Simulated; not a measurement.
## A sheet of InH₂N under strain

A free-standing layer, 4 atoms in a cell of 3.544 × 3.544 Å at 120° (chair type), 3.54 Å between its outer nuclei, built from a prototype, its stability not tested in these runs. The program: PBE+D3(BJ), PAW, 420 eV, 9×9×1 mesh. It is strained by x per cent equally along both axes, atoms relaxed; y is the tensile stress along x per length. The small cell can't ripple, as a free sheet would under compression.

```
x (%) y (N/m)
 -4.0    -3.50
 -2.0    -1.62
  0.0     0.00
  2.0     1.38
  4.0        ?
  7.0     3.93
```

Problem. Fit y = c1 x + c2 x² to the other rows, give the stiffness, and predict the missing row.

Solution. Least squares on the rows shown. y = 0.7591 x − 0.02833 x². The stiffness C11 + C12 is 100 c1 = 76 N/m, and the parabola would peak at x = 13 %, far outside the rows, so that is no strength. At x = 4.0 the fit asked for gives 2.58 N/m. The run gave 2.54 N/m, so the fit is 0.04 N/m too high, a small miss on the scale of the series.

Wall-clock times with 4 atoms in the input, where recorded: PBE+D3(BJ) cell relaxation, 9.7 s; PBE+D3(BJ) relaxation (5 runs), 17 to 26 s each. They ran on one thread (processor not recorded). The times give a sense of scale, and aren't a controlled comparison. The program was a development build.
